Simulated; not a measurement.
Cold compression of MgSc

```
Mg Sc
1.0
     3.59645    0.00000    0.00000
     0.00000    3.59645    0.00000
     0.00000    0.00000    3.59645
Mg Sc
1 1
Direct
  0.00000 0.00000 0.00000
  0.50000 0.50000 0.50000
```

The base volume is that of a database entry, with shape and atoms relaxed on PAW files at held volume, so it needn't be at zero pressure; the structure needn't be the stable phase, at rest or compressed.

Its volume is scaled, and at each volume shape and atoms are relaxed on PAW files; all methods then take that cell.

Computed with an electronic-structure code; functional PBE, scalar-relativistic. Settings: a Γ-centred 10×10×10 k mesh, Fermi–Dirac smearing of 0.05 eV, no spin polarisation. Methods: LAPW: all electrons, basis error target 1 meV/atom; PAW: frozen-core files, cutoff 420 eV; crystal datasets: all electrons, by PAW datasets that the program makes for each cell.

Energies are extrapolated to zero smearing and count from the unscaled cell; pressure is positive in compression; gaps take the mesh and a band path. No temperature or zero-point motion is included.

| V/V0 | V (Å³/atom) | P LAPW (GPa) | ΔE LAPW (eV/atom) | P PAW − LAPW (GPa) | ΔE PAW − LAPW (meV/atom) | space group | shortest distance (Å) |
| --- | --- | --- | --- | --- | --- | --- | --- |
| 1.00 | 23.26 | 0.07 | 0.000 | 0.01 | 0.0 | Pm-3m | 3.115 |
| 0.75 | 17.44 | 23.7 | 0.347 | 0.02 | 0.7 | Pm-3m | 2.830 |
| 0.65 | 15.12 | 44.7 | 0.831 | 0.02 | 1.0 | Pm-3m | 2.698 |
| 0.40 | 9.30 | 207.2 | ? | -0.14 | 0.4 | Pm-3m | ? |

Question: What belongs in the row "0.40", column "ΔE LAPW (eV/atom)"?

Answer: 4.628.

Question: What belongs in the row "0.40", column "shortest distance (Å)"?

Answer: 2.295.

Question: From the table, what is the rise of the enthalpy H = E + pV up to the last row, and how stiff is the crystal between the last two rows?

Answer: ΔH = 4.628 eV + (207.2 GPa × 9.30 Å³ − 0.07 GPa × 23.26 Å³) × 0.006242 eV/(GPa·Å³) = 16.65 eV/atom, of which pV makes 72 %. The mean bulk modulus there is −ΔP/Δln V = 335 GPa.

Question: At the smallest volume, how far do crystal datasets lie from LAPW in pressure?

Answer: crystal datasets: 0.00 GPa, on a LAPW pressure of 207.2 GPa.

Cost: 9 timed runs behind this (inputs of 2 atoms) took 3 to 9.2 s of wall time each (median 6.5 s), on one thread of Arm Neoverse V1. Launch command: `dft run input.yaml --threads 1 --pin off --max-ram 2048MiB --backend cpu --events-out ev --progress --plain --runs-dir out`. The hosts were shared, and the program was a development build.
